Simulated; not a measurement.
# LuTe (rocksalt): how the settings move a single-point run

Aim: see which settings change the result for LuTe (rocksalt), by how much, and at what cost.

Program: an electronic-structure code. Level of theory: reference: DFT PBE, scalar-relativistic, plane waves, PAW. These are calculated values, not measurements.

1 further run of the same task is left out (set aside as unsound or not needed).

**1. The system as given**

It takes space group Fm-3m (No. 225, cubic). The conventional cell has a = 6.046 Å, b = 6.046 Å, c = 6.046 Å, α = 90.00°, β = 90.00°, γ = 90.00°. Lu (site symmetry m-3m) is surrounded by 6 Te at 3.02 Å. Around Te (site symmetry m-3m) lie 6 Lu at 3.02 Å.

As a file:

```xyz
2
Lattice="0.0000 3.0229 3.0229 3.0229 0.0000 3.0229 3.0229 3.0229 0.0000" Properties=species:S:1:pos:R:3 pbc="T T T"
Lu    3.0229    3.0229    3.0229
Te    0.0000    0.0000    0.0000
```

**2. The reference run**

The input, input.yaml:

```yaml
crystal:
  lattice:
    - [0.0, 3.0229175045, 3.0229175045]
    - [3.0229175045, 0.0, 3.0229175045]
    - [3.0229175045, 3.0229175045, 0.0]
  atoms:
    - { symbol: Lu, position: [0.5, 0.5, 0.5] }
    - { symbol: Te, position: [0.0, 0.0, 0.0] }
basis:
  ecutwfc: 420
  ecutrho_ratio: 4
kpoints:
  mp_grid: { grid: [10, 10, 10] }
hamiltonian:
  xc: pbe
scf:
  occupations: { method: gaussian, width: 0.05 }
output:
  forces: true
  stress: true
  eigenvalues: true
```

Started as:

```console
> dft run input.yaml --threads 2 --pin off --max-ram 3072MiB --backend cpu --events-out ev --progress --plain --runs-dir out
```

From the output:

```text
[...]
Basis set: ecut = 420 eV, 1067 PW (Γ), exchange–correlation on 60×60×60 points (8 copies of the dense FFT grid, shifted against one another)
[...]
k-points: 47 of 1000
[...]
SCF iter   1: F=—  HF=-21714.472474 eV  |F-HF|=—  |Δ(HF+E_count)|=         —  Δρ=1.88e-3  dr2=3.96e-3  ethr=1.77e-3  ⟨swp⟩=6.1  Hψ=5575  notcnv=0
preconditioner: auto → Kerker (q_TF=auto, 2.596 Å⁻¹)  [metal: Δε(μ)=0.007 eV  Ē_g=8.192 eV  σ=0.050 eV  W_gap=0.08  n_scr=14 (ndim 8)  ℏωp=24.0 eV  f_vac=0.000  D(μ)=2.14/eV (n_scr^D=14)]
SCF iter   2: F=—  HF=-21714.469224 eV  |F-HF|=—  |Δ(HF+E_count)|=   3.25e-3  Δρ=1.51e-3  dr2=1.23e-3  ethr=9.66e-6  ⟨swp⟩=3.3  Hψ=3526  notcnv=0  defer=9
[...]
SCF iter   7: F=—  HF=-21714.466997 eV  |F-HF|=—  |Δ(HF+E_count)|=   1.81e-5  Δρ=2.34e-5  dr2=1.28e-7  ethr=6.05e-9  ⟨swp⟩=3.0  Hψ=2755  notcnv=0  defer=9
SCF iter   8: F=-21714.466997 eV  HF=-21714.466997 eV  |F-HF|=3.59e-8  |Δ(HF+E_count)|=   8.46e-7  Δρ=2.95e-6  dr2=5.83e-9  ethr=2.44e-10  ⟨swp⟩=10.0  Hψ=7870  notcnv=0
[...]
SCF converged after 8 iterations
Free energy (F): -21714.466997 eV
[...]
E sigma→0 (E₀):  -21714.465649 eV
[...]
Fermi energy:    14.425650 eV
[...]
  P = ⅓ Tr σ = 0.0294 GPa (0.294 kbar)
[...]
```

Run time: 1.1 s. Hardware: 2 threads of Intel Xeon 6975P-C (Granite Rapids), shared host; peak memory 0.45 GiB.

**3. Changing settings: ecutwfc 700 eV, xc_grid 1, scf.algorithm direct_min**

Changes to input.yaml since step 2:

```diff
@@ -9,4 +9,5 @@
 basis:
-  ecutwfc: 420
+  ecutwfc: "700 eV"
   ecutrho_ratio: 4
+  xc_grid: 1
 kpoints:
@@ -17,2 +18,3 @@
   occupations: { method: gaussian, width: 0.05 }
+  algorithm: direct_min
 output:
@@ -20,2 +22,5 @@
   stress: true
-  eigenvalues: true
+  write_density: true
+  write_potential: true
+  elf: true
+  volumetric_format: npy
```

Started as:

```console
> dft run input.yaml --threads 2 --pin off --max-ram 3072MiB --backend cpu --events-out ev --progress --plain --runs-dir out
```

The log of the run (excerpt; [...] marks lines left out):

```text
Warning: RAYON_NUM_THREADS=2 ignored (pool sized by the plan → 2); use --threads N
[...]
Pseudopotentials: kind: paw
Pseudopotential: Lu, paw, valence charge 25, recommended cutoff 420 eV (normal), Lu.paw
Pseudopotential: Te, paw, valence charge 16, recommended cutoff 420 eV (normal), Te.paw
Functional definition: PBE
[...]
Crystal: 2 atoms, lattice volume = 55.247 Å³
Basis set: ecut = 700 eV, 2277 PW (Γ)
Bands: 25, of which v1, the nominal top of the filled ones, is band 21 counted from 1 (20 counted from 0)
Symmetry: 48 space group operations
Space group: Fm-3m (ITA 225), of the structure as read, at distance tolerance 3.8e-5 Å
k-points: 47 of 1000
[...]
SCF iter   1: F=—  HF=-21714.469999 eV  |F-HF|=—  |Δ(HF+E_count)|=         —  Δρ=1.82e-3  dr2=3.92e-3  ethr=1.77e-3  ⟨swp⟩=6.4  Hψ=4850  notcnv=0
[...]
SCF iter   5: F=-21714.469269 eV  HF=-21714.469269 eV  |F-HF|=5.73e-8  |Δ(HF+E_count)|=   1.10e-7  Δρ=7.55e-6  dr2=2.48e-8  ethr=4.85e-11  ⟨swp⟩=5.0  Hψ=4570  notcnv=0
[...]
SCF converged after 5 iterations
Stability not checked: this state was not tested for a lower state beside it, because a direct minimisation reached the state, and no test of it is asked (direct_minimisation; see scf.lower_state_search)
Free energy (F): -21714.469269 eV
[...]
E sigma→0 (E₀):  -21714.467921 eV
Entropy (-TS):   -0.002696 eV (-1.348 meV/atom)
Fermi energy:    14.425321 eV
[...]
--- Forces (eV/Å), atoms counted from 1 ---
  atom   1  Lu     0.00000000    -0.00000000     0.00000000
  atom   2  Te     0.00000000    -0.00000000    -0.00000000
[...]
--- Stress (GPa, compression-positive) ---
        0.024327      -0.000000       0.000000
        0.000000       0.024327       0.000000
        0.000000       0.000000       0.024327
  P = ⅓ Tr σ = 0.0243 GPa (0.243 kbar)
--- Band table (eV; the first three rows and the last of 47) ---
  k-point 0: bands = ["-43.2165", "-23.7183", "-23.7183", "-23.6911", "-23.6911", "-23.6911", "-13.9004", "-13.9004", "-13.9004", "0.6991", "7.9600", "7.9600", "7.9600", "8.0200", "8.0379", "8.0379", "8.0379", "12.1464", "12.1464", "12.1464", "14.2046", "14.2046", "14.2046", "14.8770", "14.8770"]
[...]
```

Wall time 6.4 s (2 threads of Intel Xeon 6975P-C (Granite Rapids), shared host); peak memory 0.63 GiB.

Changing the cutoff, numerical grids and solver moves the energy by -1.1 meV/atom.

**4. Changed: ecutwfc 22.0 Ry, occupations.method methfessel_paxton, occupations.width 0.01**

Changes to input.yaml since step 2:

```diff
@@ -9,3 +9,3 @@
 basis:
-  ecutwfc: 420
+  ecutwfc: "22.0 Ry"
   ecutrho_ratio: 4
@@ -16,3 +16,3 @@
 scf:
-  occupations: { method: gaussian, width: 0.05 }
+  occupations: { method: methfessel_paxton, width: 0.01 }
 output:
@@ -20,2 +20 @@
   stress: true
-  eigenvalues: true
```

Started as:

```console
> dft run input.yaml --threads 2 --pin off --max-ram 3072MiB --backend cpu --events-out ev --progress --plain --runs-dir out
```

The log of the run (excerpt; [...] marks lines left out):

```text
Warning: basis.ecutwfc = 299.325248705868 eV is below the records' recommended 420 eV, and the density's cutoff is lower with it unless basis.ecutrho_ratio is high enough to keep the records' density cutoff: compare with a run at a higher cutoff
Warning: basis.ecutrho_ratio = 4 (ecutrho = 1197.300994823472 eV) is below the records' recommended 1680 eV
Warning: RAYON_NUM_THREADS=2 ignored (pool sized by the plan → 2); use --threads N
[...]
[... 4 set-up lines as earlier in the session ...]
[...]
Crystal: 2 atoms, lattice volume = 55.247 Å³
Basis set: ecut = 299.325248705868 eV, 645 PW (Γ), exchange–correlation on 50×50×50 points (8 copies of the dense FFT grid, shifted against one another)
Bands: 25, of which v1, the nominal top of the filled ones, is band 21 counted from 1 (20 counted from 0)
[... 2 set-up lines as earlier in the session ...]
k-points: 47 of 1000
[...]
SCF iter   1: F=—  HF=-21714.364665 eV  |F-HF|=—  |Δ(HF+E_count)|=         —  Δρ=2.36e-3  dr2=4.13e-3  ethr=1.77e-3  ⟨swp⟩=6.0  Hψ=4700  notcnv=0
[...]
SCF iter   6: F=-21714.361497 eV  HF=-21714.361497 eV  |F-HF|=5.36e-9  |Δ(HF+E_count)|=   5.50e-7  S|Δr|=    0.00e0  Δρ=1.08e-5  dr2=3.68e-8  ethr=2.44e-10  ⟨swp⟩=3.6  Hψ=5626  notcnv=0
[...]
SCF converged after 6 iterations
Stability not checked: this state was not tested for a lower state beside it, because cold or Methfessel-Paxton smearing, or corrected tetrahedra, fill the levels in a way that the test cannot read (fill_not_monotonic; see scf.lower_state_search)
Free energy (F): -21714.361497 eV
[...]
E sigma→0 (E₀):  -21714.361483 eV
Entropy (-TS):   -0.000057 eV (-0.028 meV/atom)
Fermi energy:    14.420760 eV
[...]
--- Forces (eV/Å), atoms counted from 1 ---
  atom   1  Lu     0.00000000    -0.00000000     0.00000000
  atom   2  Te    -0.00000000     0.00000000    -0.00000000
[...]
--- Stress (GPa, compression-positive) ---
        0.153102       0.000000      -0.000000
        0.000000       0.153102       0.000000
       -0.000000       0.000000       0.153102
  P = ⅓ Tr σ = 0.1531 GPa (1.531 kbar)
```

It took 0.67 s on 2 threads of Intel Xeon 6975P-C (Granite Rapids), shared host; peak memory 0.4 GiB.

Changing the cutoff and smearing moves the energy by +52.1 meV/atom (σ→0 values). More than one kind of setting changed, and this run alone doesn't tell their shares apart. The log warns that the cutoff is under what these potentials recommend, so the shift holds truncation error. Cost: 6 SCF cycles against 8, 0.67 s against 1.1 s. The variant is not converged in its settings.

**5. Changed: pseudopotentials.kind nc, occupations.method tetrahedron_uncorrected, width left out**

Changes to input.yaml since step 2:

```diff
@@ -15,4 +15,5 @@
   xc: pbe
+  pseudopotentials: { kind: nc }
 scf:
-  occupations: { method: gaussian, width: 0.05 }
+  occupations: { method: tetrahedron_uncorrected }
 output:
@@ -20,2 +21 @@
   stress: true
-  eigenvalues: true
```

Started as:

```console
> dft run input.yaml --threads 2 --pin off --max-ram 3072MiB --backend cpu --events-out ev --progress --plain --runs-dir out
```

The log of the run (excerpt; [...] marks lines left out):

```text
Warning: basis.ecutwfc = 420 eV is below the records' recommended 1360.569312 eV, and the density's cutoff is lower with it unless basis.ecutrho_ratio is high enough to keep the records' density cutoff: compare with a run at a higher cutoff
Warning: basis.ecutrho_ratio = 4 (ecutrho = 1680 eV) is below the records' recommended 5442.277249 eV
Warning: RAYON_NUM_THREADS=2 ignored (pool sized by the plan → 2); use --threads N
[...]
Pseudopotentials: kind: nc
Pseudopotential: Lu, nc, valence charge 25, recommended cutoff 1360.569312 eV (normal), Lu.nc.paw (PseudoDojo's, or run here from an input of PseudoDojo's: the run reads no file of this project's for it)
Pseudopotential: Te, nc, valence charge 16, recommended cutoff 1120 eV (normal), Te.nc.paw
[... 1 set-up line as earlier in the session ...]
[...]
Crystal: 2 atoms, lattice volume = 55.247 Å³
Basis set: ecut = 420 eV, 1067 PW (Γ), exchange–correlation on 60×60×60 points (8 copies of the dense FFT grid, shifted against one another)
Bands: 25, of which v1, the nominal top of the filled ones, is band 21 counted from 1 (20 counted from 0)
[... 2 set-up lines as earlier in the session ...]
k-points: 47 of 1000
[...]
SCF iter   1: F=—  HF=-9394.296627 eV  |F-HF|=—  |Δ(HF+E_count)|=         —  Δρ=1.58e0  dr2=9.72e2  ethr=3.10e-3  ⟨swp⟩=19.3  Hψ=11132  notcnv=0
[...]
SCF iter  13: F=-9093.407998 eV  HF=-9093.407998 eV  |F-HF|=2.04e-8  |Δ(HF+E_count)|=   1.14e-7  Δρ=1.19e-5  dr2=3.06e-8  ethr=2.44e-10  ⟨swp⟩=7.6  Hψ=7134  notcnv=0
[...]
SCF converged after 13 iterations
Free energy (F): -9093.407998 eV
[...]
E sigma→0 (E₀):  -9093.407998 eV
Entropy (-TS):   -0.000283 eV (-0.142 meV/atom)
Fermi energy:    13.288152 eV
[...]
--- Forces (eV/Å), atoms counted from 1 ---
  atom   1  Lu     0.00000000    -0.00000000     0.00000000
  atom   2  Te    -0.00000000    -0.00000000     0.00000000
[...]
--- Stress (GPa, compression-positive) ---
      -55.874870       0.000000      -0.000000
       -0.000000     -55.874870       0.000000
        0.000000       0.000000     -55.874870
  P = ⅓ Tr σ = -55.8749 GPa (-558.749 kbar)
--- Band table (eV; the first three rows and the last of 47) ---
[... band rows left out ...]
[...]
```

Wall time 1.6 s (2 threads of Intel Xeon 6975P-C (Granite Rapids), shared host); peak memory 0.37 GiB.

Total energies don't compare across a change of potentials; the pressure goes from 0.0 to -55.9 GPa. The smearing changed too. The cutoff is far under what these potentials recommend, so these values carry a basis error that can be large. Cost: 13 SCF cycles against 8, 1.6 s against 1.1 s.

**6. Comparison**

```csv
run,ending,energy change,pressure (GPa),gap (eV),force (eV/Å),cycles,time
reference,converged,0,0.0,0.00,0.00,8,1.1 s
"1: ecutwfc 700 eV, xc_grid 1, scf.algorithm direct_min",converged,-1.1 meV/atom,0.0,0.00,0.00,5,6.4 s
"2: ecutwfc 22.0 Ry, occupations.method methfessel_paxton, occupations.width 0.01",converged,+52.1 meV/atom (σ→0),0.2,0.00,0.00,6,0.67 s
"3: pseudopotentials.kind nc, occupations.method tetrahedron_uncorrected, width left out",converged,not comparable,-55.9,0.00,0.00,13,1.6 s
```

Times don't compare one to one where runs were asked for different outputs or read a saved state (see the inputs); cycles may leave out searches for a lower state.

Residual by cycle in the longest SCF loop of each run; runs are numbered as in the table. The quantity is the density residual dr2, in eV.

```csv
cycle,reference,run 1,run 2,run 3
1,0.00396,0.00392,0.00413,972
2,0.00123,0.00241,7.2e-4,180
3,9.3e-4,3.9e-5,7.1e-5,34.9
4,7.7e-5,4.8e-8,2.3e-5,9.4
5,6.2e-6,2.5e-8,1.7e-6,2.97
6,2.5e-6,-,3.7e-8,0.0314
8,5.8e-9,-,-,0.00911
9,-,-,-,0.00156
10,-,-,-,2.8e-5
11,-,-,-,4.8e-6
12,-,-,-,9.4e-7
13,-,-,-,3.1e-8
```

What this shows: Runs 2 and 3 ran under the cutoff that the potentials recommend, as the log warns, so basis error is mixed into their values, and swamps them where the cutoff is far short.
